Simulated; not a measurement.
Method: DFT PBE, scalar-relativistic, plane waves, PAW. Cutoff 420 eV, Γ-centred meshes of about 0.25 Å⁻¹ or finer for metals and 0.3 Å⁻¹ for insulators (2π included), Gaussian smearing. No spin polarisation.

Relaxed forms of Be3ZnSe4:

Cell 1.

Space group I-42m (No. 121). a = 5.321 Å, b = 5.321 Å, c = 10.600 Å, α = 90.00°, β = 90.00°, γ = 90.00°
```json
{"atom": "Be", "site": "2b", "symmetry": "-42m", "x": "0.5000", "y": "0.5000", "z": "0.0000"}
{"atom": "Be", "site": "4d", "symmetry": "-4..", "x": "0.0000", "y": "0.5000", "z": "0.2500"}
{"atom": "Zn", "site": "2a", "symmetry": "-42m", "x": "0.0000", "y": "0.0000", "z": "0.0000"}
{"atom": "Se", "site": "8i", "symmetry": "..m", "x": "0.7666", "y": "0.7666", "z": "0.3684"}
```

Cell 2.

Space group Amm2 (No. 38). a = 3.755 Å, b = 7.528 Å, c = 10.676 Å, α = 90.00°, β = 90.00°, γ = 90.00°
| atom | site | symmetry | x | y | z |
| --- | --- | --- | --- | --- | --- |
| Be | 4d | m.. | 0.0000 | 0.2507 | 0.1252 |
| Be | 2b | mm2 | 0.5000 | 0.5000 | 0.3747 |
| Zn | 2b | mm2 | 0.5000 | 0.5000 | 0.8734 |
| Se | 2a | mm2 | 0.0000 | 0.5000 | 0.5001 |
| Se | 4e | m.. | 0.5000 | 0.7370 | 0.2436 |
| Se | 2a | mm2 | 0.0000 | 0.5000 | 0.0141 |

Q: How do gap and energy differ between these forms?

A: Gaps on the mesh: 2.74 eV for cell 1, 2.47 eV for cell 2. Lowest in energy is cell 1; cell 2 lies 17 meV/atom higher. The lowest form also has the widest gap. Counting Se atoms around Be and Zn (those within 1.25 times the shortest such distance or 1.15 times the sum of covalent radii): cell 1 (I-42m, 18.8 Å³/atom) has Be 4, Zn 4; cell 2 (Amm2, 18.9 Å³/atom) has Be 4, Zn 4.

Gaps are read on each cell's k mesh and can be smaller between its points; Kohn–Sham gaps at this level usually fall short of measured ones. With atoms moved at random, cell 1 came back. Cell 2 had no clear such test and can be a saddle point. Some structure types and database cells were kept out of the candidates from the start, so a known form may be missing.

Timing: of two of the runs behind this (PBE cell relaxation; inputs of 8 atoms), the shorter took 30 s of wall time and the longer 49 s, on one thread of Intel Xeon 6975P-C (Granite Rapids). Launch command: `dft run input.yaml --threads 1 --pin off --max-ram 2560MiB --backend cpu --events-out ev --progress --plain --runs-dir out`. The hosts were shared, so the times are rough. The program was a development build.
